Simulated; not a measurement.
All numbers below come from DFT PBE, scalar-relativistic, plane waves, PAW. All cells share a 420 eV cutoff and Γ-centred k meshes spaced at most about 0.3 Å⁻¹ (about 0.25 or finer for metals, 2π included). No spin polarisation in the final relaxations.

These are static total energies at zero pressure.

Two relaxed structures of Ge:

A.

```yaml
crystal:
  lattice:
    - [3.73606, 0.00000, 0.00000]
    - [0.00000, 3.73606, 0.00000]
    - [0.00000, 0.00000, 6.98034]
  atoms:
    - { symbol: Ge, position: [0.00000, 0.50000, 0.00000] }
    - { symbol: Ge, position: [0.50000, 0.00000, 0.50000] }
    - { symbol: Ge, position: [0.00000, 0.00000, 0.25000] }
    - { symbol: Ge, position: [0.00000, 0.00000, 0.75000] }
```

B.

```yaml
crystal:
  lattice:
    - [2.25233, -4.57891, 0.00000]
    - [2.25233, 4.57891, 0.00000]
    - [0.00000, 0.00000, 7.50420]
  atoms:
    - { symbol: Ge, position: [0.50000, 0.50000, 0.25000] }
    - { symbol: Ge, position: [0.50000, 0.50000, 0.75000] }
    - { symbol: Ge, position: [0.31479, 0.09664, 0.00000] }
    - { symbol: Ge, position: [0.68521, 0.90336, 0.00000] }
    - { symbol: Ge, position: [0.09664, 0.31479, 0.50000] }
    - { symbol: Ge, position: [0.90336, 0.68521, 0.50000] }
```

**Question.** Which is lower in energy, and by how much?

**Answer.** B is lower, by 156 meV/atom. A has space group P4_2/mmc (No. 131), 24.4 Å³/atom and no gap on its mesh; B has space group Cccm (No. 66), 25.8 Å³/atom and no gap. Counting all near atoms (those within 1.25 times the shortest such distance or 1.15 times the sum of covalent radii), A and B both have Ge 4. The lower one is the more open, so pressure narrows the difference. Both come from invented guesses. The part of the Crystallography Open Database at hand lists Ge in space groups No. 64, 96, 227; no cell shown has one of them.

Cells relaxed within their symmetry can be saddle points.

Of two of the runs behind this (PBE cell relaxation; inputs of 4 to 6 atoms), the shorter needed 96 s of wall time and the longer 3.3 min, on one thread of Arm Neoverse V2 or Intel Xeon Platinum 8488C (Sapphire Rapids). Launch command: `dft run input.yaml --threads 1 --pin off --max-ram 2560MiB --backend cpu --events-out ev --progress --plain --runs-dir out`. The hosts were shared, so the times are rough. The program was a development build.
